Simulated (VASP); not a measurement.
Wanted: the native input for a VASP 6.6.1 run.

```yaml
Task: electric field gradients
Functional: PBE
Potentials_or_basis: VASP PAW PBE potentials, release 64 (Rh_pv)
Cutoff: 520 eV
k_mesh: 16 × 16 × 16
Occupations: fermi-dirac, width 0.05 eV
Spin: no spin polarisation
Dipole_correction: no
Further_INCAR_settings: ALGO = Normal; EDIFF = 1e-08; NBANDS = 14
```

The structure of Rh lies in POSCAR:

```
Rh
1.0
   -1.5223259294      1.5223259294      1.5223259294
    1.5223259294     -1.5223259294      1.5223259294
    1.5223259294      1.5223259294     -1.5223259294
Rh
1
Direct
    0.0000000000      0.0000000000      0.0000000000
```

This isn't the form of Rh at room conditions, which is fcc.

The cell isn't the ideal one: volume scaled by 0.975, PAW files.

These files were run (other wordings do the same):

INCAR

```
SYSTEM = Rh
PREC = Accurate
ENCUT = 520
EDIFF = 1E-8
ISMEAR = -1
SIGMA = 0.05
LREAL = .FALSE.
LASPH = .TRUE.
NELM = 80
ALGO = Normal
ISIF = 2
LWAVE = .FALSE.
LCHARG = .FALSE.
GGA = PE
LEFG = .TRUE.
NBANDS = 14
```

KPOINTS

```
Automatic mesh
0
G
  16 16 16
  0 0 0
```

Potentials or basis: VASP PAW PBE potentials, release 64 (Rh_pv).

Run with:

```sh
$ cat potpaw_PBE.64/Rh_pv/POTCAR > POTCAR
$ mpirun -np 1 vasp_std > vasp.out
```

Results of the run:

```json
{
 "Pressure": "6.4 GPa",
 "Band gap on the k mesh": "none (metal or under the smearing width)"
}
```

It took 11 s on 1 thread of Intel(R) Xeon(R) 6975P-C (Granite Rapids) (shared host), peak memory 0.14 GiB.
